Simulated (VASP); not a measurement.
InP (wurtzite): a PBE single-point calculation in VASP

INCAR

```
ISIF = 2
LWAVE = .FALSE.
GGA = PE
LCHARG = .FALSE.
NBANDS = 26
ENCUT = 520
ISMEAR = -1
EDIFF = 1E-7
IBRION = -1
SIGMA = 0.02
PREC = Accurate
NELM = 120
NSW = 0
LREAL = .FALSE.
LASPH = .TRUE.
```

KPOINTS

```
KPOINTS created by Atomic Simulation Environment
0
Gamma
12 12 4
0 0 0
```

KPOINTS_OPT

```
special points
6
Reciprocal
0.0000000000 0.0000000000 0.0000000000 1
0.5000000000 0.0000000000 0.0000000000 1
0.3333333333 0.3333333333 0.0000000000 1
0.0000000000 0.0000000000 0.5000000000 1
0.5000000000 0.0000000000 0.5000000000 1
0.3333333333 0.3333333333 0.5000000000 1
```

POSCAR

```
In P
 1.0000000000000000
     4.1702585896933826    0.0000000000286194   -0.0000000000000000
    -2.0851292948714764    3.6115498790104250    0.0000000000000000
    -0.0000000000000000   -0.0000000000000000    6.8448796959176388
 In  P
   2   2
Cartesian
 -0.0000000000165233  2.4076999193498234  0.0016946568026620
  2.0851292948384303  1.2038499596892209  3.4241345047614811
 -0.0000000000165233  2.4076999193498234  2.5651352291664522
  2.0851292948384303  1.2038499596892209  5.9875750771252720
```

VASP ran with the recommended PBE PAW datasets (36 valence electrons in the cell).

Command

```
mpirun -np 1 vasp_std
```

From OUTCAR

```
k-points           NKPTS =     57   k-points in BZ     NKDIM =     57   number of bands    NBANDS=     26

   NELECT =      36.0000    total number of electrons

   dimension x,y,z NGX =    32 NGY =   32 NGZ =   54
   dimension x,y,z NGXF=    64 NGYF=   64 NGZF=  108

  energy-cutoff  :      520.00
  volume of cell :      103.09
      direct lattice vectors                 reciprocal lattice vectors
     4.170258590  0.000000000  0.000000000     0.239793283  0.138444717  0.000000000
    -2.085129295  3.611549879  0.000000000    -0.000000000  0.276889433  0.000000000
     0.000000000  0.000000000  6.844879696     0.000000000  0.000000000  0.146094606

 k-points in reciprocal lattice and weights: KPOINTS created by Atomic Simulation Env
   0.00000000  0.00000000  0.00000000       0.002
   0.08333333  0.00000000  0.00000000       0.010
   0.16666667  0.00000000  0.00000000       0.010
   0.25000000  0.00000000  0.00000000       0.010
   0.33333333  0.00000000  0.00000000       0.010
   0.41666667  0.00000000  0.00000000       0.010
   0.50000000  0.00000000  0.00000000       0.005
   0.08333333  0.08333333  0.00000000       0.010
   ...

 E-fermi :   5.3037

 k-point     1 :       0.0000    0.0000    0.0000
  band No.  band energies     occupation
      1      -9.3188      2.00000
      2      -9.2085      2.00000
      3      -9.2023      2.00000
      4      -9.2023      2.00000
      5      -9.1814      2.00000
      6      -9.1814      2.00000
      7      -9.0835      2.00000
      8      -9.0835      2.00000
      9      -9.0520      2.00000
     10      -9.0520      2.00000
     11      -6.4334      2.00000
     12      -4.7790      2.00000
     13      -0.6809      2.00000
     14       3.9762      2.00000
     15       3.9762      2.00000
     16       4.8703      2.00000
     17       4.9756      2.00000
     18       4.9756      2.00000
     19       5.6189      0.00000
     20       6.1713      0.00000
     21       8.9343      0.00000
     22       8.9343      0.00000
     23       9.2240      0.00000
     24      10.4190      0.00000
     25      10.4190      0.00000
     26      12.5956      0.00000

 k-point     2 :       0.0833    0.0000    0.0000
  band No.  band energies     occupation
      1      -9.3225      2.00000
      2      -9.2119      2.00000
      3      -9.2044      2.00000
      4      -9.1990      2.00000
      5      -9.1775      2.00000
      6      -9.1772      2.00000
      7      -9.0849      2.00000
      8      -9.0833      2.00000
      9      -9.0543      2.00000
     10      -9.0511      2.00000
     11      -6.3645      2.00000
     12      -4.7289      2.00000
     13      -0.6444      2.00000
     14       3.4608      2.00000
     15       3.8563      2.00000
     16       4.2130      2.00000
     17       4.8012      2.00000
     18       4.9026      2.00000
     19       6.2560      0.00000
     20       6.6378      0.00000
     21       8.7733      0.00000
     22       9.0702      0.00000
     23       9.3643      0.00000
     24      10.3329      0.00000
     25      10.6344      0.00000
     26      12.1071      0.00000

 k-point     3 :       0.1667    0.0000    0.0000
  band No.  band energies     occupation
      1      -9.3326      2.00000
      2      -9.2343      2.00000
      3      -9.1969      2.00000
      4      -9.1906      2.00000
      5      -9.1666      2.00000
      6      -9.1661      2.00000
      7      -9.0887      2.00000
      8      -9.0817      2.00000
      9      -9.0604      2.00000
     10      -9.0487      2.00000
     11      -6.1630      2.00000
     12      -4.5872      2.00000
     13      -0.5553      2.00000
     14       2.5529      2.00000
     15       3.1811      2.00000
     16       3.5691      2.00000
     17       4.5723      2.00000
     18       4.7050      2.00000
     19       6.9040      0.00000
     20       7.2049      0.00000
     21       8.7473      0.00000
     22       9.3902      0.00000
     23       9.5152      0.00000
     24      10.4668      0.00000
     25      11.2157      0.00000
     26      11.3729      0.00000

 k-point     4 :       0.2500    0.0000    0.0000
  band No.  band energies     occupation
      1      -9.3466      2.00000
      2      -9.2642      2.00000
      3      -9.1873      2.00000
      4      -9.1810      2.00000
      5      -9.1514      2.00000
      6      -9.1511      2.00000
      7      -9.0936      2.00000
      8      -9.0772      2.00000
      9      -9.0682      2.00000
     10      -9.0451      2.00000
     11      -5.8458      2.00000
     12      -4.3856      2.00000
     13      -0.4893      2.00000
     14       1.7612      2.00000
     15       2.1800      2.00000
     16       3.2399      2.00000
     17       4.1944      2.00000
     18       4.4504      2.00000
     19       7.1505      0.00000
     20       7.3427      0.00000
     21       9.0906      0.00000
     22       9.4702      0.00000
     23       9.6704      0.00000
     24      11.0357      0.00000
     25      11.3780      0.00000
     26      11.8679      0.00000

 k-point     5 :       0.3333    0.0000    0.0000
  band No.  band energies     occupation
      1      -9.3603      2.00000
      2      -9.2932      2.00000
      3      -9.1786      2.00000
      4      -9.1738      2.00000
      5      -9.1375      2.00000
      6      -9.1357      2.00000
      7      -9.0984      2.00000
      8      -9.0752      2.00000
      9      -9.0696      2.00000
     10      -9.0411      2.00000
     11      -5.4468      2.00000
     12      -4.1930      2.00000
     13      -0.5638      2.00000
     14       1.1387      2.00000
     15       1.5048      2.00000
     16       2.9572      2.00000
     17       3.7230      2.00000
     18       4.2160      2.00000
     19       6.9977      0.00000
     20       7.4780      0.00000
     21       8.9312      0.00000
     22       9.7639      0.00000
     23       9.7687      0.00000
     24      11.4425      0.00000
     25      11.7966      0.00000
     26      12.4459      0.00000

 k-point     6 :       0.4167    0.0000    0.0000
  band No.  band energies     occupation
      1      -9.3699      2.00000
      2      -9.3143      2.00000
      3      -9.1728      2.00000
      4      -9.1701      2.00000
      5      -9.1281      2.00000
      6      -9.1243      2.00000
      7      -9.1021      2.00000
      8      -9.0795      2.00000
      9      -9.0621      2.00000
     10      -9.0376      2.00000
     11      -5.0415      2.00000
     12      -4.1133      2.00000
     13      -0.7009      2.00000
     14       0.4540      2.00000
     15       1.4860      2.00000
     16       2.7711      2.00000
     17       3.2783      2.00000
     18       4.0560      2.00000
     19       6.8791      0.00000
     20       7.4888      0.00000
     21       8.7242      0.00000
     22       9.7607      0.00000
     23      10.1690      0.00000
     24      11.2368      0.00000
     25      12.1874      0.00000
     26      13.5078      0.00000

 k-point     7 :       0.5000    0.0000    0.0000
  band No.  band energies     occupation
      1      -9.3733      2.00000
      2      -9.3220      2.00000
      3      -9.1708      2.00000
      4      -9.1691      2.00000
      5      -9.1248      2.00000
      6      -9.1199      2.00000
      7      -9.1039      2.00000
      8      -9.0807      2.00000
      9      -9.0590      2.00000
     10      -9.0361      2.00000
     11      -4.8304      2.00000
     12      -4.1381      2.00000
     13      -0.7271      2.00000
     14       0.1430      2.00000
     15       1.5675      2.00000
     16       2.7065      2.00000
     17       3.0728      2.00000
     18       3.9997      2.00000
     19       6.8376      0.00000
     20       7.4784      0.00000
     21       8.6470      0.00000
     22       9.7472      0.00000
     23      10.5206      0.00000
     24      10.9219      0.00000
     25      12.2931      0.00000
     26      13.8143      0.00000

 k-point     8 :       0.0833    0.0833    0.0000
  band No.  band energies     occupation
      1      -9.3292      2.00000
      2      -9.2272      2.00000
      3      -9.1991      2.00000
      4      -9.1932      2.00000
      5      -9.1705      2.00000
      6      -9.1695      2.00000
      7      -9.0870      2.00000
      8      -9.0829      2.00000
      9      -9.0581      2.00000
     10      -9.0498      2.00000
     11      -6.2292      2.00000
     12      -4.6328      2.00000
     13      -0.5811      2.00000
     14       2.8381      2.00000
     15       3.3768      2.00000
     16       3.6983      2.00000
     17       4.6558      2.00000
     18       4.7192      2.00000
     19       6.7885      0.00000
     20       7.1851      0.00000
     21       8.5956      0.00000
     22       9.2868      0.00000
     23       9.5928      0.00000
     24      10.2490      0.00000
     25      11.0450      0.00000
     26      11.8097      0.00000

 ...

  Total        1.0102028      1.0102028      1.0279486      0.0000000      0.0000000      0.0000000
  in kB       15.6998948     15.6998948     15.9756872      0.0000000      0.0000000      0.0000000
  external PRESSURE =      15.7918256 kB  Pullay stress =       0.0000000 kB

 POSITION                                       TOTAL-FORCE (eV/Angst)
 -----------------------------------------------------------------------------------
     -0.00000      2.40770      0.00169        -0.000000      0.000000     -0.004294
      2.08513      1.20385      3.42413         0.000000     -0.000000     -0.004294
     -0.00000      2.40770      2.56514        -0.000000      0.000000      0.004294
      2.08513      1.20385      5.98758         0.000000     -0.000000      0.004294
 -----------------------------------------------------------------------------------
    total drift:                               -0.000000     -0.000000      0.000380

  FREE ENERGIE OF THE ION-ELECTRON SYSTEM (eV)
  ---------------------------------------------------
  free  energy   TOTEN  =       -16.7810657015 eV

  energy  without entropy=      -16.7810657012  energy(sigma->0) =      -16.78106570
```

The gap between bands v and c is 0.64 eV. The least direct gap is 0.64 eV and the pressure is 1.6 GPa.

Band v is the last that the valence electrons fill when counted band by band, and c is the next.

The run took about 2.2 min on one core of a shared host (Intel Xeon Platinum 8488C) and held 0.34 GiB at most.
